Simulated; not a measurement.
# Two states of CoF$_{2}$

```
Co F
1.0
     4.84886    0.00000    0.00000
     0.00000    4.84886    0.00000
     0.00000    0.00000    3.18741
Co F
2 4
Cartesian
  0.0000 0.0000 0.0000
  2.4244 2.4244 1.5937
  1.4741 1.4741 0.0000
  3.3748 3.3748 0.0000
  3.8985 0.9504 1.5937
  0.9504 3.8985 1.5937
```

Single point with PBE. Cutoff 420 eV, PAW datasets, 5×5×7 Γ-centred k mesh, gaussian filling (width 0.0273 eV).

State A: Co1 up, Co2 up (collinear spin). State B: Co1 up, Co2 down (collinear spin).

Task: Compare the two self-consistent states.

Result: State B is lower by 8.3 meV an atom at zero smearing.

```tsv
state	free energy (meV/atom)	largest moment in a small sphere (μB)	net moment (μB/cell)	gap on mesh (eV)	pressure (GPa)	largest force (eV/Å)
A	8.3	2.59	6.00	0.47	-3.0	0.00
B	0.0	2.55	0.00	0.64	-3.2	0.02
```

Origin: a known structure type with other elements, at an estimated volume, so it need not be a known compound. Caveats: gaps of Fe, Co and Ni magnets come out low on these datasets; an odd or shifted mesh can miss the band edges, so this level's true gap may be smaller.

Timing: of two timed runs behind this (inputs of 6 atoms), the shorter needed 55 s of wall time and the longer 2.1 min, on one thread (processor not recorded). The program was a development build.
